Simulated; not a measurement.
# rocksalt-structured TiTe

The computed numbers are results of PBE, scalar-relativistic (collinear spin) in a plane-wave PAW code at 420 eV, 10×10×10 k-mesh, Gaussian smearing of 0.05 eV. The datasets are the program's generated set soft_2.

```yaml
crystal:
  lattice:
    - [0.00000, 2.85074, 2.85074]
    - [2.85074, 0.00000, 2.85074]
    - [2.85074, 2.85074, 0.00000]
  atoms:
    - { symbol: Ti, position: [0.50000, 0.50000, 0.50000] }
    - { symbol: Te, position: [0.00000, 0.00000, 0.00000] }
```

This is a trial structure; measured cells of the compound in the Crystallography Open Database are in space group P63/mmc.

The geometry is fixed. Moments are started on Ti in several ways. q is the propagation vector of an order in a doubled cell, in units of this cell's reciprocal vectors; doubled cells take an equivalent mesh or are counted from a ferromagnetic run in the same cell, unless said otherwise. Energies count from the first row, the state in which the cell was relaxed.

The starts:
- ferromagnetic
- no spin polarisation
- antiparallel, q = (0, 0, 1/2)
- antiparallel, q = (0, 1/2, 1/2)
- small parallel moments

Which start ends lowest, and how far above it lies the solution without spin polarisation?

Lowest: antiparallel, q = (0, 0, 1/2). Without spin polarisation the energy is 37 meV/atom higher.

```tsv
start	largest typed moment (μB)	ΔE (meV/atom)	gap on the mesh (eV)	P (GPa)	final spin moments (μB)
ferromagnetic	1.16	0.0	metal	0.0	Ti 1.08
no spin polarisation	0.00	12.3	metal	-2.1	none
antiparallel, q = (0, 0, 1/2)	2.00	-25.0	metal	1.1	Ti 1.24, -1.24
antiparallel, q = (0, 1/2, 1/2)	2.00	-17.1	metal	0.1	Ti 1.04, -1.04
small parallel moments	0.50	0.0	metal	0.0	Ti 1.08
```

The cell was relaxed in the state of the first row, and its shape doesn't suit: antiparallel, q = (0, 1/2, 1/2) (uneven stress of 1.1 GPa).

Without spin polarisation the pressure is 3.1 GPa lower than in the lowest state, so the magnetic solution wants the larger cell.

Only orders that fit these small cells were tried, so the real crystal's order may be another.

 Spin–orbit coupling, which matters for such heavy elements, is left out. Site moments are of spin, integrated over atomic spheres.

Time and hardware: 6 of the runs behind this (inputs of 2 to 4 atoms) took 1.4 s to 1.7 min of wall time each (median 12 s), on 2 threads of Arm Neoverse V2. Launch command: `dft run input.yaml --threads 2 --pin off --max-ram 2662MiB --backend cpu --events-out ev --progress --plain --runs-dir out`. The hosts were shared with other jobs. The program was a development build.
